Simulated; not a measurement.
Write an input for a single-point calculation of ErSe with PBE (scalar-relativistic), a cutoff of 420 eV (density cutoff 4 times that), a Γ-centred 10×10×10 mesh and Gaussian smearing of 0.05 eV, without spin polarisation. Forces, stress and eigenvalues are wanted. The structure:
```
Er Se
1.0
     0.0000000000    2.9196630982    2.9196630982
     2.9196630982    0.0000000000    2.9196630982
     2.9196630982    2.9196630982    0.0000000000
Er Se
1 1
Direct
  0.5000000000 0.5000000000 0.5000000000
  0.0000000000 0.0000000000 0.0000000000
```

```yaml
crystal:
  lattice:
    - [0.0, 2.9196630982, 2.9196630982]
    - [2.9196630982, 0.0, 2.9196630982]
    - [2.9196630982, 2.9196630982, 0.0]
  atoms:
    - { symbol: Er, position: [0.5, 0.5, 0.5] }
    - { symbol: Se, position: [0.0, 0.0, 0.0] }
basis:
  ecutwfc: 420
  ecutrho_ratio: 4
kpoints:
  mp_grid: { grid: [10, 10, 10] }
hamiltonian:
  xc: pbe
scf:
  occupations: { method: gaussian, width: 0.05 }
output:
  forces: true
  stress: true
  eigenvalues: true
```

Launched as:
```sh
dft run input.yaml --threads 2 --pin off --max-ram 2662MiB --backend cpu --events-out ev --progress --plain --runs-dir out
```

Run as written, it has 38 valence electrons, 941 plane waves at Γ, 48 symmetry operations and 47 irreducible k-points; it took 9 SCF iterations in all. Cost: 1.7 s on 2 threads of Arm Neoverse V2, on a shared host, peak memory 0.36 GiB.

The cell was built from a prototype; rock salt is the usual structure of such lanthanide and actinide compounds.

This is a comparison run: without spin polarisation an open f shell isn't in its ground state, so the input isn't a model for production.
